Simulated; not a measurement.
# CrSe single point

The input, for the program (plane waves, PAW):

```yaml
crystal:
  lattice:
    - [0.0, 2.79662819, 2.79662819]
    - [2.79662819, 0.0, 2.79662819]
    - [2.79662819, 2.79662819, 0.0]
  atoms:
    - { symbol: Se, position: [0.25, 0.25, 0.25] }
    - { symbol: Cr, position: [0.0, 0.0, 0.0] }
  symmetry: { tolerance: 0.0003 }
kpoints:
  mp_grid: { grid: [10, 10, 10], shift: [0, 0, 0] }
  band_path:
    path:
      - [0.0, 0.0, 0.0]
      - [-0.5, -0.5, 0.0]
      - [-0.375, -0.375, 0.25]
      - [-0.375, 0.0, 0.375]
      - [0.0, 0.0, 0.0]
      - [0.0, 0.0, 0.5]
      - [-0.5, -0.25, 0.25]
      - [-0.5, -0.5, 0.0]
    npoints: 8
magnetization:
  spin_polarized: false
scf:
  occupations: { method: cold, width: 0.167 }
  lower_state_search: "off"
  max_iter: 200
hamiltonian:
  pseudopotentials: { kind: paw }
  xc: r2scan
basis:
  ecutwfc: 500
  fft_grid_basis: typed
output:
  forces: true
  stress: true
  eigenvalues: true
  bader: true
  populations: true
  elf: true
  write_potential: true
  volumetric_format: npy
  dos:
    e_range: [-12, 8]
    de: 0.05
    projected: { site_lists: { Cr: [Cr], Se: [Se] } }
checkpoint:
  read: saved_state
```

The saved state is an earlier solution for the same cell, perhaps on another mesh. 

Excerpt of what it printed:

```
Pseudopotentials: kind: paw
Pseudopotential: Se, paw, valence charge 16, recommended cutoff 500 eV (meta_gga), Se.paw
Pseudopotential: Cr, paw, valence charge 14, recommended cutoff 500 eV (meta_gga), Cr.paw
Functional definition: r2SCAN
  exchange = r2scan_x(k0 = k0, k1 = k1, a1 = a1)
  correlation = r2scan_c
Crystal: 2 atoms, lattice volume = 43.746 Å³
Basis set: ecut = 500 eV, 1067 PW (Γ), exchange–correlation on 120×120×120 points (64 copies of the dense FFT grid, shifted against one another)
Bands: 19, of which v1, the nominal top of the filled ones, is band 15 counted from 1 (14 counted from 0)
Symmetry: 24 space group operations
Space group: F-43m (ITA 216), of the structure as read, at distance tolerance 1.1e-3 Å
k-points: 47 of 1000 (time reversal used)
Initial density: read from a saved state, or passed on in memory by an earlier SCF of this step, an earlier step, the calling program or the single point that the run made first
Functional: x = r2scan, c = r2scan; τ floored in thin density (d = 2e-4 eV/Å³)
SCF iter   1: F=—  Δρ=3.34e-3  dr2=9.64e-4  dr2_τ=9.31e-3
SCF iter   2: F=—  S|Δr|=    0.00e0  Δρ=7.10e-4  dr2=6.59e-5  dr2_τ=1.06e-5
SCF iter   3: F=—  S|Δr|=    0.00e0  Δρ=4.94e-4  dr2=6.73e-5  dr2_τ=3.33e-6
SCF iter   4: F=—  S|Δr|=    0.00e0  Δρ=7.56e-5  dr2=1.09e-6  dr2_τ=1.53e-7
SCF iter   5: F=—  S|Δr|=    0.00e0  Δρ=2.86e-5  dr2=3.80e-7  dr2_τ=2.13e-8
SCF iter   6: F=—  S|Δr|=    0.00e0  Δρ=2.92e-5  dr2=3.78e-7  dr2_τ=1.16e-8
SCF iter   7: F=-8859.9067 eV  S|Δr|=    0.00e0  Δρ=1.00e-5  dr2=4.30e-8  dr2_τ=1.11e-9
Free energy (F): -8859.9067 eV
Harris-Foulkes:  -8859.9067 eV  (|F-HF|=3.65e-8)
Internal energy: -8859.9215 eV  (E = F + TS)
E sigma→0 (E₀):  -8859.9117 eV
Entropy (-TS):   0.0148 eV (7.386 meV/atom)
Fermi energy:    9.5061 eV
--- Per-component energies (eV) ---
  E_band       = -677.0825
  E_kinetic    = 461.2344
  E_local      = -4329.6464  (includes V_loc(G=0)·N_el)
  E_nonlocal   = -511.7304
  E_hartree    = 2016.3374
  E_xc         = -233.2929
  E_vxc        = -301.9963  (∫ρ·V_xc dr)
  E_paw        = -3130.7193  (= ΣΔE_a)
  E_vpaw       = -45.1396  (= ΣTr[D̂ρ^β])
  E_aug_tail   = 0.0000  (compensation charges beyond the density's cutoff)
  E_vtau       = 17.5085  (kinetic-family band-sum trace: ∫τ·v_τ [+ j·A + Jᵃ·Aᵃ] dr)
  E_ewald      = -3130.0673
  E_core_change = -2.0371  (= ΣΔE_core)
  E_smearing   = 0.0148  (= −TS)
--- Stress (GPa, compression-positive) ---
       -8.5644       0.0000       0.0000
        0.0000      -8.5644       0.0000
        0.0000       0.0000      -8.5644
  P = ⅓ Tr σ = -8.5644 GPa (-85.644 kbar)
--- Löwdin populations: 2 sites ---
  site symbol       q [e]
     0     Se     16.2472
     1     Cr     13.6414
  spilling = 0.0037 (of n_electrons = 30.0000)
--- Bader charges: 2 sites ---
  site symbol  charge [e]  shift [e]
     0     Se     -1.0083     0.0016
     1     Cr      1.0083     0.0016
```

Absolute energies hang on the potentials; compare differences alone.

Origin: a known structure type with other elements, at an estimated volume, so it need not be a known compound. Caveats: no spin polarisation, so a magnetic state may lie lower; wide smearing.

The run behind this (2 atoms in its input) took 34 s of wall time on one thread (processor not recorded). The program was a development build.
